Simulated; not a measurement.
Theory: DFT PBE, scalar-relativistic, plane waves, PAW. Settings: cutoff 420 eV, Γ-centred meshes spaced at most about 0.3 Å⁻¹, and about 0.25 Å⁻¹ or finer for metals (2π included), Gaussian smearing. No spin polarisation.

Each guess is relaxed in cell and atoms at zero pressure, on a coarse mesh first where it starts far from rest and then on a converged one. The steps can't lower the symmetry of the start, but it can rise. Energies are static (0 K, no zero-point motion).

Two unrelaxed guesses for HfB5:

Guess 1.

```xyz
6
Lattice="4.4742 0.0000 0.0000 -2.2371 3.8748 0.0000 0.0000 0.0000 3.6459" Properties=species:S:1:pos:R:3 pbc="T T T"
Hf    0.0000    0.0000    0.0000
B     0.0000    2.5832    0.0000
B     2.2371    1.2916    0.0000
B     2.2371    0.0000    1.8230
B     1.1186    1.9374    1.8230
B    -1.1185    1.9374    1.8230
```

Guess 2.

```xyz
6
Lattice="3.4839 0.0000 0.0000 0.0000 3.4839 0.0000 0.0000 0.0000 4.6722" Properties=species:S:1:pos:R:3 pbc="T T T"
Hf    1.7420    1.7420    0.0000
B     0.7043    0.7043    2.3361
B     2.7796    2.7796    2.3361
B     0.7043    2.7796    2.3361
B     2.7796    0.7043    2.3361
B     1.7420    1.7420    2.3361
```

Question: Do they relax into the same structure? If not, which is lower?

Answer: No. Guess 1 ends lower, by 0.37 eV/atom. Guess 1: P6/mmm at 10.5 Å³/atom → P6/mmm (CaCu5 type) at 8.0 Å³/atom; Guess 2: P4/mmm at 9.5 Å³/atom → P4/mmm at 12.3 Å³/atom. Counting B atoms around Hf (those within 1.25 times the shortest such distance or 1.15 times the sum of covalent radii; a plus sign parts nearer from farther groups), the end of guess 1 has Hf 18 and the end of guess 2 has Hf 2+8. The end of guess 1 holds B–B bonds in all directions (shortest 1.93 Å); the end of guess 2 holds B–B nets (shortest 1.65 Å). End of guess 1. Conventional cell: a = 4.331 Å, c = 2.942 Å. Hf is surrounded by 18 B at 2.50–2.62 Å and 2 Hf at 2.94 Å; around B on a site of symmetry -6m2 lie 6 B at 1.93 Å, 3 B at 2.50 Å and 3 Hf at 2.50 Å; B on a site of symmetry mmm is surrounded by 4 B at 1.93 Å, 4 B at 2.17 Å and 4 Hf at 2.62 Å. End of guess 2. Conventional cell: a = 4.071 Å, c = 4.440 Å. Around Hf lie 2 B at 2.22 Å and 8 B at 2.76 Å; B on a site of symmetry m2m has 3 B at 1.65–1.74 Å, 2 B at 2.33 Å, 1 B at 2.46 Å and 2 Hf at 2.76 Å; B on a site of symmetry 4/mmm has 4 B at 1.65 Å and 2 Hf at 2.22 Å.

Ends held by symmetry can be saddle points. Neither end is the lowest form computed: that has space group P-6m2 (No. 187) and lies 0.59 eV/atom below the better end. Even the lowest of the cells shown lies +0.47 eV/atom against the elements. These runs have no spin–orbit coupling, which can matter for Hf. Some candidate types were left out of the draw beforehand, so a known form may be missing.
